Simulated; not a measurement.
# EuZn (CsCl type): zero-pressure volume and bulk modulus with revPBE

One table from this session's results is given with a row withheld; the runs are named, their logs left out.

Program: an electronic-structure code. Level of theory: DFT revPBE with U = 6 eV on Eu 4f, scalar-relativistic, plane waves, PAW. These are calculated values, not measurements.

1 further run of the same task is left out (set aside as unsound or not needed).

**The starting structure**

The structure is cubic, space group Pm-3m (No. 221). The conventional cell has a = 3.808 Å, b = 3.808 Å, c = 3.808 Å, α = 90.00°, β = 90.00°, γ = 90.00°. Eu (site symmetry m-3m) has 8 Zn at 3.30 Å as nearest neighbours. Zn (site symmetry m-3m) has 8 Eu at 3.30 Å as nearest neighbours.

Structure file:

```cif
data_structure
_symmetry_space_group_name_H-M 'P 1'
_symmetry_Int_Tables_number 1
_cell_length_a 3.8080
_cell_length_b 3.8080
_cell_length_c 3.8080
_cell_angle_alpha 90.000
_cell_angle_beta 90.000
_cell_angle_gamma 90.000
_cell_volume 55.22
loop_
_atom_site_label
_atom_site_type_symbol
_atom_site_fract_x
_atom_site_fract_y
_atom_site_fract_z
_atom_site_occupancy
Eu1 Eu 0.00000 0.00000 0.00000 1
Zn1 Zn 0.50000 0.50000 0.50000 1
```

An earlier run at PBE+U (U_eff = 6 eV on Eu 4f) left this cell at 27.610 Å³/atom and 0.10 GPa (8×8×8 mesh), no gap, moments in the atoms' spheres Eu 6.96 μB.

Set-up of the first run:

Contents of input.yaml:

```yaml
crystal:
  lattice:
    - [3.8079979286, 0.0, 0.0]
    - [0.0, 3.8079979286, 0.0]
    - [0.0, 0.0, 3.8079979286]
  atoms:
    - { symbol: Eu, position: [0.0, 0.0, 0.0], spin: 7.65 }
    - { symbol: Zn, position: [0.5, 0.5, 0.5] }
basis:
  ecutwfc: 420
  ecutrho_ratio: 4
kpoints:
  mp_grid: { grid: [8, 8, 8] }
hamiltonian:
  xc: revpbe
  hubbard: { sites: [{ species: Eu, l: f, u_eff: 6.0 }] }
scf:
  occupations: { method: gaussian, width: 0.05 }
  lower_state_search: "off"
output:
  forces: true
  stress: true
  eigenvalues: true
  populations: true
  hubbard: { sites: [{ species: Eu, l: f }] }
magnetization:
  spin_polarized: true
checkpoint:
  read: start.run
  write: ck
  compress: false
  write_wavefunctions: false
  write_every: 100000
```

start.run holds the state of a PBE+U run on this cell.

Started as:

```sh
dft run input.yaml --threads 4 --pin off --max-ram 6144MiB --backend cpu --events-out ev --progress --plain --runs-dir out
```

Steps of the session up to this table: At the given cell; Stepping to 27.871 Å³/atom; Stepping to 29.023 Å³/atom; Volume × 0.98 of the new zero; Volume × 1.02 of the new zero; Volume × 0.96 of the new zero; Volume × 1.04 of the new zero.

One of the session's tables, all rows but one given; the rest of the session is left out.

It belongs to the step «Energy and pressure against volume». 

| volume (Å³/atom) | energy (meV/atom) | pressure (GPa) |
| --- | --- | --- |
| 27.862 | 3.93 | 1.14 |
| 28.442 | ? | ? |
| 29.023 | 0.00 | -0.01 |
| 29.603 | 0.99 | -0.50 |
| 30.183 | 3.67 | -0.94 |

**Question.** Estimate the row for volume (Å³/atom) = 28.442.

Worked estimate for «energy (meV/atom)». A straight line through the neighbours (27.862, 3.93) and (29.023, 0.00) gives 3.93 + (0.00 − 3.93) × (28.442 − 27.862) / (29.023 − 27.862) = 1.97; a parabola fitted to 3 rows on both sides gives 0.98.

**Answer.** energy (meV/atom): 0.91; pressure (GPa): 0.53. In «energy (meV/atom)» the line misses by +1.06 and the parabola by +0.07.

To keep in mind: Warnings in the runs' records: filled band counts differ across k points.

Wall times with 2 atoms in the input, where recorded: PBE+U single point, 2.4 s; revPBE+U single point (7 runs), 2.4 to 4 s each. They ran on 4 threads of Arm Neoverse V2. This isn't a like-for-like benchmark. The hosts were shared, so the times are rough. The program was a development build.
